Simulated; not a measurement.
## Relaxation: CsHgF6

Launch command:

```bash
dft run input.yaml --threads 2 --pin off --max-ram 3584MiB --backend cpu --events-out ev --progress --plain --runs-dir out
```

input.yaml:

```yaml
crystal:
  lattice:
    - [3.941046, 2.27536, 2.741338]
    - [-3.941046, 2.27536, 2.741338]
    - [0.0, -4.55073, 2.741338]
  atoms:
    - { symbol: Cs, position: [0.5, 0.5, 0.5] }
    - { symbol: F, position: [0.716, 0.789, 0.103] }
    - { symbol: F, position: [0.103, 0.716, 0.789] }
    - { symbol: F, position: [0.789, 0.103, 0.716] }
    - { symbol: F, position: [0.284, 0.211, 0.897] }
    - { symbol: F, position: [0.897, 0.284, 0.211] }
    - { symbol: F, position: [0.211, 0.897, 0.284] }
    - { symbol: Hg, position: [0.0, 0.0, 0.0] }
  symmetry: { tolerance: 0.0003 }
kpoints:
  mp_grid: { grid: [4, 4, 4], shift: [0, 0, 0] }
magnetization:
  spin_polarized: false
scf:
  occupations: { method: fermi_dirac }
  lower_state_search: "off"
hamiltonian:
  pseudopotentials: { kind: paw }
  xc: pbe
basis:
  ecutwfc: 420
  fft_grid_basis: typed
relax:
  max_steps: 80
output:
  forces: true
  stress: true
  eigenvalues: true
  bader: true
  populations: true
  elf: true
  write_potential: true
  volumetric_format: npy
  dos:
    e_range: [-12, 8]
    de: 0.05
    projected: { site_lists: { Cs: [Cs], F: [F], Hg: [Hg] } }
  write_density: true
checkpoint:
  read: saved_state
```

Origin of the cell: a known structure type with other elements, at an estimated volume, so it need not be a known compound.

The smearing width isn't typed, so it takes its default of 0.1 eV.

The saved state is a converged single point of the same cell.

Steps:

```csv
step,ΔF (meV/atom),max force component (eV/Å),SCF iterations,step was
1,0.0,0.871,7,accepted
2,-34.7,0.241,7,accepted
3,-39.6,0.026,8,accepted
4,-40.6,0.041,8,accepted
5,-40.9,0.004,8,accepted
6,-40.9,0.004,3,accepted
7,-40.9,0.002,7,accepted
```

The starting structure.

Space group R-3 (No. 148); the run's cell has a = 5.313 Å, b = 5.313 Å, c = 5.313 Å, α = 95.77°, β = 95.77°, γ = 95.77°. Shortest distances: F–Hg 1.94 Å, F–F 2.69 Å, Cs–F 2.98 Å.

After:

Space group R-3 (No. 148); the run's cell has a = 5.313 Å, b = 5.313 Å, c = 5.313 Å, α = 95.77°, β = 95.77°, γ = 95.77°. Shortest distances: F–Hg 2.01 Å, F–F 2.79 Å, Cs–F 3.05 Å.

```
CELL_PARAMETERS angstrom
3.94105 2.27536 2.74134
-3.94105 2.27536 2.74134
0.00000 -4.55073 2.74134
ATOMIC_POSITIONS crystal
Cs 0.50000 0.50000 0.50000
F 0.68080 0.80090 0.07970
F 0.07970 0.68080 0.80090
F 0.80090 0.07970 0.68080
F 0.31920 0.19910 0.92030
F 0.92030 0.31920 0.19910
F 0.19910 0.92030 0.31920
Hg 0.00000 0.00000 0.00000
```

```yaml
Free_energy_lowered_by: 40.9 meV/atom
Final_pressure: 1.33 GPa
Relaxation_steps_listed: 7
```

Caveats: no moments, though an odd count or open d shells may carry them; no spin-orbit coupling, though heavy elements are present; the SCF threshold is looser than advised for a stress; the relaxation held the start's symmetry, so the end may be a saddle point.

Time: 63 s on 2 threads of Intel(R) Xeon(R) Platinum 8259CL CPU @ 2.50GHz (Skylake/Cascade Lake) (shared host), peak memory 0.56 GiB, from a saved density.
